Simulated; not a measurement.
**MgIr4C3 under compression: one row to predict**

The structure comes from a generated guess, relaxed at this level; another structure or a mixture of phases may lie lower.

Computed with DFT PBE, scalar-relativistic, plane waves, PAW. Settings of the last relaxation (8-atom cell): 420 eV, 6×6×8 k points, Gaussian smearing of 0.10 eV, no spin polarisation.

```
CELL_PARAMETERS angstrom
5.51390 0.00000 0.00000
0.00000 5.51390 0.00000
0.00000 0.00000 4.22204
ATOMIC_POSITIONS crystal
Mg 0.50000 0.50000 0.75831
Ir 0.24428 0.24428 0.28639
Ir 0.75572 0.75572 0.28639
Ir 0.75572 0.24428 0.28639
Ir 0.24428 0.75572 0.28639
C 0.00000 0.00000 0.44133
C 0.50000 0.00000 0.17684
C 0.00000 0.50000 0.17684
```

The cell was set to several volumes, with shape and atoms relaxed at each where symmetry leaves them free. Pressure is positive in compression, and energies count from the lowest row. No row has a gap on its mesh.

```
row  V (Å³/atom)  P (GPa)  ΔE (meV/atom)
  1       14.120     9.23           48.9
  2       14.601        ?              ?
  3       15.083     3.86           10.8
  4       15.564     1.77            2.5
  5       16.045    -0.01            0.0
  6       16.527    -1.51            2.3
  7       17.008    -2.70            8.7
  8       17.650    -3.90           22.1
```

Task: Find B = −V·ΔP/ΔV from rows 4 and 6 and from rows 1 and 3, and from the two its slope B′ and its value B0 at zero pressure.

Result: Rows 4 and 6 give −(15.564 + 16.527)/2 × (-1.51 − (1.77))/(16.527 − 15.564) = 54.7 GPa at a mean pressure of 0.13 GPa. Rows 1 and 3 give −(14.120 + 15.083)/2 × (3.86 − (9.23))/(15.083 − 14.120) = 81.4 GPa at a mean pressure of 6.54 GPa. So B′ = (81.4 − 54.7)/(6.54 − (0.13)) = 4.17 and B0 = 54.7 − 4.17 × (0.13) = 54.2 GPa. A third-order Birch–Murnaghan fit to all the energies gives B0 = 52.9 GPa and B′ = 4.9.

Task: Estimate the pressure and energy of row 2.

Result: From row 5, V0 = 16.045 × (1 + (-0.01)/54.2) = 16.042 Å³/atom. Murnaghan's form P = (B0/B′)·[(V0/V)^B′ − 1] gives (54.2/4.17) × [(16.042/14.601)^4.17 − 1] = 6.25 GPa; the computed pressure is 6.34 GPa, so the estimate is off by -0.09 GPa. The work of compression from row 3, with the mean of the two pressures, gives ΔE = 10.8 + (6.25 + 3.86)/2 × (15.083 − 14.601)/160.2 × 1000 = 26.0 meV/atom (1 eV/Å³ = 160.2 GPa); the computed value is 25.8 meV/atom.

These runs have no spin–orbit coupling, which can matter for Ir. All volumes keep the k mesh of the relaxed cell. A later test with randomly moved atoms came back to the same energy, though modes that don't fit the test's cell weren't probed.

Wall time of the runs with 8 atoms in the input, where recorded: PBE cell relaxation (2 runs), 55 s to 1.9 min each; PBE fixed-volume relaxation (7 runs), 1.8 to 2.6 min each. They ran on one thread of Intel Xeon Platinum 8488C (Sapphire Rapids). Launch command: `dft run input.yaml --threads 1 --pin off --max-ram 2560MiB --backend cpu --events-out ev --progress --plain --runs-dir out`. This isn't a like-for-like benchmark. The hosts were shared, and the program was a development build.
